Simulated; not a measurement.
Computed with DFT PBE, scalar-relativistic, plane waves, PAW. Settings: cutoff 420 eV, Γ-centred meshes spaced at most about 0.3 Å⁻¹ (2π included), Gaussian smearing. No spin polarisation in the final relaxations.

Temperature and zero-point effects are left out.

Two forms of BeZn2Se3 were relaxed alike.

A.

```
Be Zn Se
1.0
     6.77294    0.00000    0.00000
    -3.38647    5.86554    0.00000
     0.00000    0.00000    6.44660
Be Zn Se
2 4 6
Cartesian
  3.3865 1.9552 3.2208
  0.0000 3.9104 3.2208
  1.1566 2.0034 0.0215
  -2.2298 3.8622 0.0215
  4.4596 0.0000 0.0215
  0.0000 0.0000 3.2197
  1.2118 2.0989 2.4935
  -2.1747 3.7666 2.4935
  4.3494 0.0000 2.4935
  3.3865 1.9552 5.4722
  0.0000 3.9104 5.4722
  0.0000 0.0000 5.6942
```

B.

```
Be Zn Se
1.0
    -1.95262    1.95262    8.40483
     1.95262   -1.95262    8.40483
     1.95262    1.95262   -8.40483
Be Zn Se
1 2 3
Direct
  0.00000 0.00000 0.00000
  0.66136 0.66136 0.00000
  0.33864 0.33864 0.00000
  0.42810 0.92810 0.50000
  0.07190 0.57190 0.50000
  0.75000 0.25000 0.50000
```

Question: Which would you expect to be lower, and how large is the difference?

Answer: They are level within the accuracy (1 meV/atom apart, with B the lower in these runs). A has Be and Zn ordered on wurtzite sites, space group P31m (No. 157), 21.3 Å³/atom and a gap of 1.86 eV on its mesh; B has Be and Zn ordered on zinc blende sites, space group I-4m2 (No. 119), 21.4 Å³/atom and a gap of 1.83 eV. Counting Se atoms around Be and Zn (those within 1.25 times the shortest such distance or 1.15 times the sum of covalent radii, 1.27 where that leaves under three), A and B both have Be 4, Zn 4. Both come from invented guesses.

Kohn–Sham gaps at this level usually fall short of measured ones. Cells relaxed within their symmetry can be saddle points.

Cost: of two of the runs behind this (PBE cell relaxation; inputs of 6 to 12 atoms), the shorter needed 5.7 min of wall time and the longer 5.9 min, on one thread of Intel Xeon at 2.5 GHz (Skylake/Cascade Lake). Launch command: `dft run input.yaml --threads 1 --pin off --max-ram 2560MiB --backend cpu --events-out ev --progress --plain --runs-dir out`. The hosts were shared with other jobs. The program was a development build.
